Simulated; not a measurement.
**Structure relaxation of BiPt3**

The calculation used DFT PBE, scalar-relativistic, plane waves, PAW. Cutoff 420 eV, Γ-centred k mesh, Gaussian smearing, no spin polarisation in the final step.

The start puts BiPt3 on the A15 structure type (Pm-3n, No. 223), with Bi in place of Si, Pt in place of Cr, at a guessed volume.

```
Bi Pt
1.0
     5.30186    0.00000    0.00000
     0.00000    5.30186    0.00000
     0.00000    0.00000    5.30186
Bi Pt
2 6
Direct
  0.00000 0.00000 0.00000
  0.50000 0.50000 0.50000
  0.00000 0.50000 0.25000
  0.00000 0.50000 0.75000
  0.25000 0.00000 0.50000
  0.75000 0.00000 0.50000
  0.50000 0.75000 0.00000
  0.50000 0.25000 0.00000
```

Cell and atoms relax at zero pressure; the relaxation can't lower the symmetry of the start.

Energies over the elements count from the elements' standard structures at the same level, with no empirical corrections.

(1) Which crystal results?

(2) What are its volume, energy, density and gap?

## Answers

(1) It keeps Pm-3n (No. 223). The result has the A15 structure. Conventional cell: a = 5.320 Å. Bi has 12 Pt at 2.97 Å; around Pt lie 2 Pt at 2.66 Å, 4 Bi at 2.97 Å and 8 Pt at 3.26 Å.

```cif
data_structure
_symmetry_space_group_name_H-M 'Pm-3n'
_symmetry_Int_Tables_number 223
_cell_length_a 5.3198
_cell_length_b 5.3198
_cell_length_c 5.3198
_cell_angle_alpha 90.000
_cell_angle_beta 90.000
_cell_angle_gamma 90.000
_cell_volume 150.56
loop_
_atom_site_label
_atom_site_type_symbol
_atom_site_symmetry_multiplicity
_atom_site_Wyckoff_symbol
_atom_site_fract_x
_atom_site_fract_y
_atom_site_fract_z
_atom_site_occupancy
Bi1 Bi 2 a 0.00000 0.00000 0.00000 1
Pt1 Pt 6 c 0.00000 0.50000 0.25000 1
```

(2) The volume per atom is 18.82 Å³ and the density is 17.52 g/cm³. The energy over the elements is 0.19 eV/atom and the gap on the 8×8×8 mesh is 0 eV (a metal).

The final run used a 8×8×8 mesh on its 8-atom cell and 0.10 eV smearing. The k mesh leaves about 4 meV/atom of noise in metals. Spin–orbit coupling is left out. A structure relaxed within its symmetry needn't be a true minimum.

Cost: 2 runs of about 2.2 core-minutes in all, on Arm Neoverse V2 (shared hosts).